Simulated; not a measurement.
**Two self-consistent states of RbVF3**

Aim: solve RbVF3 (a distorted cell) from each of its saved states, at one geometry and mesh, and see which is lowest and how they differ.

All numbers below are computed with an electronic-structure code (DFT, r2SCAN, plane waves, PAW).

### 1 The cell

Cell: a = 4.052 Å, b = 4.177 Å, c = 4.096 Å, α = 90.86°, β = 91.51°, γ = 89.96°. First neighbours, in Å: Rb1: 12 F at 2.62 to 3.21; F2: 2 V at 1.93 to 2.19; F3: 2 V at 1.93 to 2.17, 2 Rb at 2.62 to 2.71; F4: 2 V at 1.90 to 2.28, 2 Rb at 2.73 to 2.75; V5: 6 F at 1.90 to 2.28.

Structure file:

```xyz
5
Lattice="4.0519 0.0012 -0.0538 0.0012 4.1772 -0.0311 -0.0538 -0.0311 4.0954" Properties=species:S:1:pos:R:3 pbc="T T T"
Rb   -0.0108    4.1332    3.9421
F     2.1594    2.0103    0.0927
F     0.0329    2.0887    2.2968
F     2.0036    0.0626    2.1011
V     1.9364    1.9610    2.0064
```

The states: A, no atom with a moment over 0.3 μB (no spin polarisation); B, V5 up (collinear spin). Each run reads its own saved solution as saved_state.

### 2 Run from state A

Contents of input.yaml:

```yaml
crystal:
  lattice:
    - [4.051884, 0.001152, -0.053849]
    - [0.001152, 4.177206, -0.031083]
    - [-0.053849, -0.031083, 4.095433]
  atoms:
    - { symbol: Rb, position: [0.009942, 0.996684, 0.970257] }
    - { symbol: F, position: [0.533254, 0.48135, 0.033308] }
    - { symbol: F, position: [0.015481, 0.504232, 0.564858] }
    - { symbol: F, position: [0.501382, 0.018724, 0.519781] }
    - { symbol: V, position: [0.484413, 0.473044, 0.499883] }
kpoints:
  mp_grid: { grid: [5, 4, 5], shift: [0.0, 0.5, 0.5] }
magnetization:
  spin_polarized: false
scf:
  occupations: { method: fermi_dirac }
  lower_state_search: "off"
  max_iter: 200
hamiltonian:
  pseudopotentials: { kind: paw }
  xc: r2scan
basis:
  ecutwfc: 500
  fft_grid_basis: typed
output:
  forces: true
  stress: true
  eigenvalues: true
  populations: true
  elf: true
  write_potential: true
  volumetric_format: npy
  dos:
    e_range: [-12, 8]
    de: 0.05
    projected: { site_lists: { F: [F], Rb: [Rb], V: [V] } }
checkpoint:
  read: saved_state
```

Started as:

```console
$ dft run input.yaml --threads 1 --pin off --max-ram 2560MiB --backend cpu --events-out ev --progress --plain --runs-dir out
```

Log, cut to the lines that bear on the results:

```text
Warning: RAYON_NUM_THREADS=1 ignored (pool sized by the plan → 1); use --threads N
[...]
Pseudopotentials: kind: paw
Pseudopotential: Rb, paw, valence charge 9, recommended cutoff 500 eV (meta_gga), Rb.paw
Pseudopotential: F, paw, valence charge 7, recommended cutoff 500 eV (meta_gga), F.paw
Pseudopotential: V, paw, valence charge 13, recommended cutoff 500 eV (meta_gga), V.paw
Functional definition: r2SCAN
[...]
Crystal: 5 atoms, lattice volume = 69.301 Å³
Basis set: ecut = 500 eV, 1783 PW (Γ), exchange–correlation on 120×128×120 points (64 copies of the dense FFT grid, shifted against one another)
Bands: 27, of which v1, the nominal top of the filled ones, is band 22 counted from 1 (21 counted from 0)
Symmetry: 1 space group operations
Space group: P1 (ITA 1), of the structure as read, at distance tolerance 4.1e-5 Å
k-points: 50 of 100 (time reversal used)
[...]
SCF iter   1: F=-8628.109355 eV  HF=-8628.089784 eV  |F-HF|=1.96e-2  |Δ(HF+E_count)|=         —  Δρ=1.74e-3  dr2=2.81e-4  dr2_τ=5.25e-3  ethr=7.87e-7  ⟨swp⟩=3.0  Hψ=9451  notcnv=0
[...]
SCF iter   8: F=-8628.109729 eV  HF=-8628.109729 eV  |F-HF|=3.10e-8  |Δ(HF+E_count)|=   5.45e-9  Δρ=1.86e-5  dr2=9.85e-8  dr2_τ=7.32e-9  ethr=2.33e-10  ⟨swp⟩=6.7  Hψ=9341  notcnv=0
[...]
SCF converged after 8 iterations
Free energy (F): -8628.109729 eV
[...]
E sigma→0 (E₀):  -8627.984835 eV
Entropy (-TS):   -0.249787 eV (-49.957 meV/atom)
Fermi energy:    10.791097 eV
[...]
--- Forces (eV/Å), atoms counted from 1 ---
  atom   1  Rb    -0.01203928    -0.04311515     0.75109872
  atom   2  F     -0.40171014     0.07738620    -1.32818136
  atom   3  F     -1.28301116    -0.26745376    -0.81752273
  atom   4  F     -0.09836969    -1.95017604    -0.36181579
  atom   5  V      1.79534402     2.18440392     1.75772934
[...]
--- Stress (GPa, compression-positive) ---
        5.007355      -0.846060      -1.551713
       -0.846098       5.767148       0.098838
       -1.551735       0.098849       4.716070
  P = ⅓ Tr σ = 5.1635 GPa (51.635 kbar)
--- Band table (eV; the first three rows and the last of 50) ---
  k-point 0: bands = ["-56.6774", "-29.6326", "-29.5217", "-29.4719", "-19.1797", "-17.5262", "-17.3068", "-17.2637", "-2.7465", "-2.6676", "-2.6369", "1.5653", "1.6029", "1.6364", "2.4234", "2.5825", "2.6561", "2.7446", "2.9105", "2.9454", "10.2483", "10.3499", "10.5255", "12.1121", [...]
--- Löwdin populations: 5 sites ---
  site symbol       q [e]
     0     Rb      8.1295
     1      F      7.5936
     2      F      7.5942
     3      F      7.5995
     4      V     11.9395
  spilling = 0.003343 (of n_electrons = 43.000000)
```

Run time: 28 s. Hardware: 1 thread of AMD EPYC 7R13 (Zen 3), shared host; peak memory 0.52 GiB.

### 3 State A: levels and charges

States per cell by energy window, from dos.tsv and pdos.tsv (tetrahedra; eV from the Fermi level):

| from | to | total | F p | V d |
| --- | --- | --- | --- | --- |
| -8.0 | -7.0 | 4.65 | 4.51 | 0.03 |
| -7.0 | -6.0 | 0.00 | 0.00 | 0.00 |
| -6.0 | -5.0 | 0.00 | 0.00 | 0.00 |
| -5.0 | -4.0 | 0.00 | 0.00 | 0.00 |
| -4.0 | -3.0 | 0.00 | 0.00 | 0.00 |
| -3.0 | -2.0 | 0.00 | 0.00 | 0.00 |
| -2.0 | -1.0 | 0.00 | 0.00 | 0.00 |
| -1.0 | 0.0 | 2.64 | 0.11 | 2.49 |
| 0.0 | 1.0 | 3.36 | 0.23 | 3.08 |
| 1.0 | 2.0 | 2.12 | 0.11 | 1.79 |
| 2.0 | 3.0 | 2.18 | 0.24 | 1.54 |

By element, from the tables in the log (a charge is positive for electrons lost): Löwdin charges also hold the electrons that the projection spills.

| element | atoms | Löwdin charge (e) |
| --- | --- | --- |
| Rb | 1 | +0.87 |
| F | 3 | -0.60 to -0.59 |
| V | 1 | +1.06 |

Löwdin charges rest on a small set of atomic orbitals that misses 0.3 % of the electrons, so they need not add up to the cell's charge and can differ from Bader's even in sign.

### 4 State B: the run

input.yaml: that of step 2 with these lines changed.

```diff
@@ -14,3 +14,3 @@
 magnetization:
-  spin_polarized: false
+  spin_polarized: true
 scf:
@@ -29,2 +29,3 @@
   eigenvalues: true
+  bader: true
   populations: true
```

Started as:

```console
$ dft run input.yaml --threads 1 --pin off --max-ram 2560MiB --backend cpu --events-out ev --progress --plain --runs-dir out
```

Log, cut to the lines that bear on the results:

```text
Warning: RAYON_NUM_THREADS=1 ignored (pool sized by the plan → 1); use --threads N
band count auto-derived: 28 (N_el = 43.0; filled up to band 22; 27 by the electrons, moments and atoms)
[...]
Pseudopotentials: kind: paw
Pseudopotential: Rb, paw, valence charge 9, recommended cutoff 500 eV (meta_gga), Rb.paw
Pseudopotential: F, paw, valence charge 7, recommended cutoff 500 eV (meta_gga), F.paw
Pseudopotential: V, paw, valence charge 13, recommended cutoff 500 eV (meta_gga), V.paw
Functional definition: r2SCAN
[...]
Crystal: 5 atoms, lattice volume = 69.301 Å³
Basis set: ecut = 500 eV, 1783 PW (Γ), exchange–correlation on 120×128×120 points (64 copies of the dense FFT grid, shifted against one another)
Bands: 28, of which v1, the nominal top of the filled ones, is band 22 counted from 1 (21 counted from 0)
Symmetry: 1 space group operations
[...]
  atom   4  F     -0.01171523    -2.14247245    -0.23271996
  atom   5  V      1.65464300     2.21178388     1.57698493
[...]
--- Stress (GPa, compression-positive) ---
        8.776183      -0.870488      -1.463672
       -0.870493       8.965804       0.028469
       -1.463638       0.028197       8.804431
  P = ⅓ Tr σ = 8.8488 GPa (88.488 kbar)
--- Band table (eV; the first three rows and the last of 100) ---
[... band rows left out ...]
[...]
--- Löwdin populations: 5 sites ---
  site symbol       q [e]    m [muB]
     0     Rb      8.1339     0.0054
     1      F      7.6242     0.0303
     2      F      7.6235     0.0299
     3      F      7.6273     0.0303
     4      V     11.8533     2.8865
  spilling = 0.003204 (of n_electrons = 43.000000)
--- Bader charges: 5 sites ---
  site symbol  charge [e]  shift [e]    m [muB]
     0     Rb      0.8887     0.0000     0.0145
     1      F     -0.8256     0.0003     0.0926
     2      F     -0.8242     0.0002     0.0943
     3      F     -0.8253     0.0001     0.0901
     4      V      1.5864     0.0007     2.7085
  estimated error of the sums over rays = 2.2e-4 e
```

Run time: 83 s. Hardware: 1 thread of AMD EPYC 7R13 (Zen 3), shared host; peak memory 0.59 GiB.

### 5 State B: levels and charges

States per cell by energy window, from dos.tsv and pdos.tsv (tetrahedra; eV from the Fermi level):

| from | to | total | up | down | F p | V d |
| --- | --- | --- | --- | --- | --- | --- |
| -10.0 | -9.0 | 5.90 | 3.09 | 2.81 | 5.25 | 0.40 |
| -9.0 | -8.0 | 6.73 | 3.54 | 3.20 | 6.18 | 0.25 |
| -8.0 | -7.0 | 4.76 | 1.93 | 2.83 | 4.61 | 0.03 |
| -7.0 | -6.0 | 0.00 | 0.00 | 0.00 | 0.00 | 0.00 |
| -6.0 | -5.0 | 0.00 | 0.00 | 0.00 | 0.00 | 0.00 |
| -5.0 | -4.0 | 0.00 | 0.00 | 0.00 | 0.00 | 0.00 |
| -4.0 | -3.0 | 0.00 | 0.00 | 0.00 | 0.00 | 0.00 |
| -3.0 | -2.0 | 0.05 | 0.05 | 0.00 | 0.00 | 0.05 |
| -2.0 | -1.0 | 2.95 | 2.95 | 0.00 | 0.23 | 2.69 |
| -1.0 | 0.0 | 0.00 | 0.00 | 0.00 | 0.00 | 0.00 |
| 0.0 | 1.0 | 0.00 | 0.00 | 0.00 | 0.00 | 0.00 |
| 1.0 | 2.0 | 1.47 | 1.30 | 0.16 | 0.08 | 1.17 |
| 2.0 | 3.0 | 4.79 | 0.91 | 3.88 | 0.27 | 3.92 |

On the mesh the valence top lies at -1.17 eV and the conduction bottom at 1.15 eV on this scale.

By element, from the tables in the log (a charge is positive for electrons lost): Löwdin charges also hold the electrons that the projection spills.

| element | atoms | Bader charge (e) | Bader volume (Å³) | Löwdin charge (e) | Bader moment, size (μB) |
| --- | --- | --- | --- | --- | --- |
| Rb | 1 | +0.89 | 21.2 | +0.87 | 0.01 |
| F | 3 | -0.83 to -0.82 | 12.6 to 12.8 | -0.63 to -0.62 | 0.09 |
| V | 1 | +1.59 | 9.8 | +1.15 | 2.71 |

Löwdin charges rest on a small set of atomic orbitals that misses 0.3 % of the electrons, so they need not add up to the cell's charge and can differ from Bader's even in sign.

The main site moments: V5 up.

### 6 The states side by side

| state | free energy (meV/atom) | largest site moment (μB) | size of the net moment (μB/cell) | gap (eV) | pressure (GPa) | largest force (eV/Å) | SCF cycles |
| --- | --- | --- | --- | --- | --- | --- | --- |
| A | 468.8 | – | – | metal | 5.2 | 3.33 | 8 |
| B | 0.0 | 2.09 | 3.00 | 2.32 | 8.8 | 3.18 | 7 |

State B lies lowest, 468.8 meV per atom under state A. They differ in kind: A is a metal, B is gapped. The atoms are far from rest (forces to 3.3 eV/Å), so order and character hold for this geometry alone. At the same volume their pressures differ by 3.7 GPa, the state with the larger moments having the higher pressure, so it wants the larger volume. Not all runs allow spin: where it is off, the gap in energy is mostly the cost of forbidding moments, not two ends of one search.

Keep in mind: an odd count of electrons without spin polarisation forces a partly filled band; a 3d oxide or halide that comes out metallic without a U or exact exchange, which may be an insulator in nature; the k mesh is coarse for a cell without a gap.
